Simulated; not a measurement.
**SrO: a single-point run**

Aim: a sound single-point run of SrO. The structure is shown as the input types it.

Method: density functional or hybrid calculation with the settings of its input, plane waves (as first typed).

2 further runs of the same task are left out: 1 for a known fault of the program, 1 that didn't finish.

## Step 1: The system as given

The structure is cubic, space group Fm-3m (No. 225). Conventional cell: a = 5.160 Å, b = 5.160 Å, c = 5.160 Å, α = 90.00°, β = 90.00°, γ = 90.00°. Around Sr (site symmetry m-3m) lie 6 O at 2.58 Å. Around O (site symmetry m-3m) lie 6 Sr at 2.58 Å.

As a file:

```cif
data_structure
_symmetry_space_group_name_H-M 'P 1'
_symmetry_Int_Tables_number 1
_cell_length_a 3.6485
_cell_length_b 3.6485
_cell_length_c 3.6485
_cell_angle_alpha 60.000
_cell_angle_beta 60.000
_cell_angle_gamma 60.000
_cell_volume 34.34
loop_
_atom_site_label
_atom_site_type_symbol
_atom_site_fract_x
_atom_site_fract_y
_atom_site_fract_z
_atom_site_occupancy
Sr1 Sr 0.00000 0.00000 0.00000 1
O1 O 0.50000 0.50000 0.50000 1
```

## Step 2: Input and run

input.yaml reads:

```yaml
crystal:
  lattice:
    - [0.0, 2.5798923266, 2.5798923266]
    - [2.5798923266, 0.0, 2.5798923266]
    - [2.5798923266, 2.5798923266, 0.0]
  atoms:
    - { symbol: Sr, position: [0.0, 0.0, 0.0] }
    - { symbol: O, position: [0.5, 0.5, 0.5] }
kpoints:
  mp_grid: { grid: [1, 1, 1] }
hamiltonian:
  xc: pbesol
scf:
  occupations: { method: fixed }
  n_extra_bands: 4
output:
  forces: true
  stress: true
  eigenvalues: true
```

The run is started by

```sh
> dft run input.yaml --threads 4 --pin off --max-ram 3686MiB --backend cpu --events-out ev --progress --plain --runs-dir out
```

Q: Will this input give a usable result? If not, why, and what should change?

The run converged and reported no error. It gives a pressure of 36 GPa, which is large; a structure far from rest gives such values too, whatever the setting.

In the input, kpoints.mp_grid.grid is [1, 1, 1]. The zone is sampled at a single point, which suits only large cells or molecules.

The test: set kpoints.mp_grid.grid to [6, 6, 6].

Timing: of two timed runs behind this (inputs of 2 atoms), the shorter took 0.31 s of wall time and the longer 0.4 s, on 4 threads of Arm Neoverse V1. Among them: PBEsol single point, 0.4 s. The hosts were shared, so the times are rough. The program was a development build.
